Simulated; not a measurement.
# Pressure against volume in BeF2

The structure comes from a generated guess, relaxed at this level; another structure or a mixture of phases may lie lower.

Computed with DFT PBE, scalar-relativistic, plane waves, PAW. Settings of the last relaxation (6-atom cell): 420 eV, 6×6×6 k points, Gaussian smearing of 0.02 eV, no spin polarisation.

Space group I4/mcm (No. 140). a = 6.221 Å, b = 6.221 Å, c = 4.414 Å, α = 90.00°, β = 90.00°, γ = 90.00°
```json
{"atom": "Be", "site": "4b", "symmetry": "-42m", "x": "0.0000", "y": "0.5000", "z": "0.2500"}
{"atom": "F", "site": "8h", "symmetry": "m.2m", "x": "0.8712", "y": "0.6288", "z": "0.0000"}
```

The cell was set to several volumes, with shape and atoms relaxed at each where symmetry leaves them free. Pressure is positive in compression, and energies count from the lowest row.

```tsv
row	V (Å³/atom)	P (GPa)	ΔE (meV/atom)	gap on mesh (eV)
1	12.527	0.84	3.8	8.30
2	12.954	0.56	2.0	8.26
3	13.382	?	?	?
4	13.809	0.19	0.2	8.19
5	14.236	0.02	0.0	8.16
6	14.663	-0.05	0.0	8.14
7	15.090	-0.10	0.2	8.12
8	15.659	-0.16	0.7	8.09
```

Question: Find B = −V·ΔP/ΔV from rows 4 and 6 and from rows 1 and 2, and from the two its slope B′ and its value B0 at zero pressure.

Answer: Rows 4 and 6 give −(13.809 + 14.663)/2 × (-0.05 − (0.19))/(14.663 − 13.809) = 4.0 GPa at a mean pressure of 0.07 GPa. Rows 1 and 2 give −(12.527 + 12.954)/2 × (0.56 − (0.84))/(12.954 − 12.527) = 8.4 GPa at a mean pressure of 0.70 GPa. So B′ = (8.4 − 4.0)/(0.70 − (0.07)) = 6.98 and B0 = 4.0 − 6.98 × (0.07) = 3.5 GPa. A third-order Birch–Murnaghan fit to all the energies gives B0 = 2.9 GPa and B′ = 11.0.

Question: Estimate the pressure and energy of row 3.

Answer: From row 5, V0 = 14.236 × (1 + (0.02)/3.5) = 14.317 Å³/atom. Murnaghan's form P = (B0/B′)·[(V0/V)^B′ − 1] gives (3.5/6.98) × [(14.317/13.382)^6.98 − 1] = 0.30 GPa; the computed pressure is 0.34 GPa, so the estimate is off by -0.04 GPa. The work of compression from row 4, with the mean of the two pressures, gives ΔE = 0.2 + (0.30 + 0.19)/2 × (13.809 − 13.382)/160.2 × 1000 = 0.9 meV/atom (1 eV/Å³ = 160.2 GPa); the computed value is 0.9 meV/atom.

Question: Fit the gap against pressure through the other rows and estimate it at the computed pressure of row 3.

Answer: Over the 7 rows the mean pressure is 0.1857 GPa and the mean gap is 8.180 eV. The sums of products of deviations are S_xx = 0.8524 and S_xy = 0.1695, so the slope is 0.1695/0.8524 = 0.1989 (r = 0.99, rms misfit 0.01 eV). At 0.34 GPa the line gives 8.180 + (0.1989) × (0.34 − 0.1857) = 8.21 eV. The computed value is 8.23 eV, so the line is off by -0.02 eV, about as much as the largest miss among the fitted rows (0.02 eV).

Weakly bound directions are ill-defined at this level, which has no dispersion term. Kohn–Sham gaps at this level usually fall short of measured ones. All volumes keep the k mesh of the relaxed cell. A later test with randomly moved atoms came back to the same energy, though modes that don't fit the test's cell weren't probed.

Wall times with 6 atoms in the input, where recorded: PBE fixed-volume relaxation (7 runs), 12 to 20 s each; PBE cell relaxation (2 runs), 5 to 30 s each. They ran on one thread of Arm Neoverse V2. Launch command: `dft run input.yaml --threads 1 --pin off --max-ram 2560MiB --backend cpu --events-out ev --progress --plain --runs-dir out`. Each time covers all that its run computed. The hosts were shared with other jobs. The program was a development build.
